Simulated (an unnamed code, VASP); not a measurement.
**One calculation of H4CN2O, two programs**

Contents of POSCAR:

```
H4CN2O
1.0
    5.5780000000      0.0000000000      0.0000000000
    0.0000000000      5.5780000000      0.0000000000
    0.0000000000      0.0000000000      4.6860000000
H C N O
8 2 4 2
Direct
    0.2596980437      0.7596980437      0.2843484922
    0.7596980437      0.7403019563      0.7156515078
    0.7403019563      0.2403019563      0.2843484922
    0.2403019563      0.2596980437      0.7156515078
    0.1437243029      0.6437243028      0.9628435535
    0.6437243028      0.8562756972      0.0371564465
    0.8562756972      0.3562756972      0.9628435535
    0.3562756972      0.1437243029      0.0371564465
    0.0000000000      0.5000000000      0.3301907582
    0.5000000000      0.0000000000      0.6698092418
    0.1460200409      0.6460200409      0.1803414648
    0.6460200409      0.8539799591      0.8196585352
    0.8539799591      0.3539799591      0.1803414648
    0.3539799591      0.1460200409      0.8196585352
    0.0000000000      0.5000000000      0.6017279744
    0.5000000000      0.0000000000      0.3982720256
```

The input INCAR.step1:

```
  PREC = Accurate
  ENCUT = 520
  ISMEAR = -1
  SIGMA = 0.02
  LREAL = Auto
  LASPH = T
  NELM = 80
  NBANDS = 38
  GGA = PE
  ALGO = Normal
  EDIFF = 1E-4
  LWAVE = T
  LCHARG = F
```

INCAR.step2

```
  PREC = Accurate
  ENCUT = 520
  EDIFF = 1E-8
  ISMEAR = -1
  SIGMA = 0.02
  LREAL = Auto
  LASPH = T
  NELM = 80
  ALGO = Normal
  ISIF = 2
  LWAVE = F
  LCHARG = F
  METAGGA = R2SCAN
  LMIXTAU = T
  LEFG = T
  NBANDS = 38
  ISTART = 1
```

File KPOINTS:

```
regular mesh
0
Gamma
  4 4 5
```

Input for the unnamed code:

```yaml
crystal:
  lattice:
    - [5.578, 0.0, 0.0]
    - [0.0, 5.578, 0.0]
    - [0.0, 0.0, 4.686]
  atoms:
    - { symbol: H, position: [0.2596980437, 0.7596980437, 0.2843484922] }
    - { symbol: H, position: [0.7596980437, 0.7403019563, 0.7156515078] }
    - { symbol: H, position: [0.7403019563, 0.2403019563, 0.2843484922] }
    - { symbol: H, position: [0.2403019563, 0.2596980437, 0.7156515078] }
    - { symbol: H, position: [0.1437243029, 0.6437243028, 0.9628435535] }
    - { symbol: H, position: [0.6437243028, 0.8562756972, 0.0371564465] }
    - { symbol: H, position: [0.8562756972, 0.3562756972, 0.9628435535] }
    - { symbol: H, position: [0.3562756972, 0.1437243029, 0.0371564465] }
    - { symbol: C, position: [0.0, 0.5, 0.3301907582] }
    - { symbol: C, position: [0.5, 0.0, 0.6698092418] }
    - { symbol: "N", position: [0.1460200409, 0.6460200409, 0.1803414648] }
    - { symbol: "N", position: [0.6460200409, 0.8539799591, 0.8196585352] }
    - { symbol: "N", position: [0.8539799591, 0.3539799591, 0.1803414648] }
    - { symbol: "N", position: [0.3539799591, 0.1460200409, 0.8196585352] }
    - { symbol: O, position: [0.0, 0.5, 0.6017279744] }
    - { symbol: O, position: [0.5, 0.0, 0.3982720256] }
kpoints:
  mp_grid: { grid: [4, 4, 5] }
scf:
  occupations: { method: fermi_dirac, width: 0.02 }
hamiltonian:
  xc: r2scan
  pseudopotentials: { kind: paw }
output:
  forces: true
  stress: true
  populations: true
  efg:
    quadrupole_moments_barn: { H: 0.00285783, "N": 0.02044, O: -0.02558 }
    contact_densities: true
```

Alike in both runs: task electric field gradients; functional r2SCAN; k mesh 4 × 4 × 5; occupations fermi-dirac, width 0.02 eV; no spin polarisation.

|  | VASP | unnamed code |
| --- | --- | --- |
| version | VASP 6.6.1 | unnamed code |
| potentials or method | VASP PAW PBE potentials, release 64 (H, C, N, O) | plane-wave PAW, scalar-relativistic |
| plane-wave cutoff (eV) | 520 | 500 |
| valence electrons in the cell | 48 | 48 |

|  | VASP | unnamed code | unnamed code less VASP |
| --- | --- | --- | --- |
| gap on the k mesh at the Fermi level (eV) | 5.56 | 5.55 | -0.007 |
| pressure (GPa) | -2.0 | -2.4 | -0.42 |
| largest component of the traceless stress (GPa) | 0.91 | 1.82 | +0.904 |
| rms of the force components (eV/Å) | 0.123 | 0.192 | +0.0694 |
| Vzz of the field gradient on the site that differs most (V/Å²) | 38.2 | 28.4 | -9.77 |

Atom by atom the forces differ by 0.115 eV/Å (rms over components). The functional is the same, so the differences come from potentials, cutoffs and numerics.

Caveats: the PAW data sets were made with another functional, which shifts forces and pressure a little (VASP); an odd mesh through Γ misses points on the zone boundary, where band edges often lie. r2SCAN opens gaps a little over a GGA but as a rule still falls short of measured ones.

Run times:

- unnamed code: 35 s of wall time on 1 thread (processor not recorded), started by `dft run input.yaml --threads 1 --pin off --max-ram 2560MiB --backend cpu --events-out ev --progress --plain --runs-dir out`.

Each time is that of a single run on a host shared with other jobs, which can slow it. A time includes anything else that the run computed. The unnamed code was a development build.
